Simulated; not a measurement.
# Two states of ZrV4Ge4

```xyz
9
Lattice="-0.0041 5.1422 -0.0329 4.6169 -2.5748 -0.0051 1.8323 0.0421 -6.6982" Properties=species:S:1:pos:R:3 pbc="T T T"
Zr    1.4702    4.3759   -5.1141
Ge    2.1513    0.6414   -3.3757
Ge    3.3455    3.2070   -0.0439
Ge    4.1969    1.9501   -3.3347
Ge    1.2980   -0.6353   -0.0567
V     3.5388    0.6454   -0.9862
V     2.0520    3.2763   -2.3567
V     2.8513    1.9470   -5.8210
V     4.4833   -0.6423   -4.4078
```

Single point with PBE, with U_eff = 1.09 eV on V d (atomic projectors). Cutoff 420 eV, PAW datasets, 4×4×3 (shifted by 0.5, 0.5, 0 steps) k mesh, fermi-dirac filling (width 0.0357 eV).

State A: V6 up, V7 up, V8 down, V9 down (collinear spin). State B: V6 down, V7 up, V8 up, V9 up (collinear spin).

Q: Which state is lower, and how do they differ?

A: State B is lower by 2.8 meV an atom at zero smearing. So small a gap isn't resolved on this mesh where a state is a metal.

```
state  free energy (meV/atom)  largest moment in a small sphere (μB)  net moment (μB/cell)  gap on mesh (eV)  pressure (GPa)  largest force (eV/Å)
    A                     2.3                                   2.19                  0.43             metal             6.9                  5.67
    B                     0.0                                   2.27                  3.83             metal             6.0                  5.44
```

Origin: a cell with a point defect, so it need not be a known compound. Caveats: the k mesh is coarse if the cell is a metal; atoms or cell far from equilibrium.

Time and hardware: of two timed runs behind this (inputs of 9 atoms), the shorter took 49 s of wall time and the longer 52 s, on 2 threads (processor not recorded). The program was a development build.
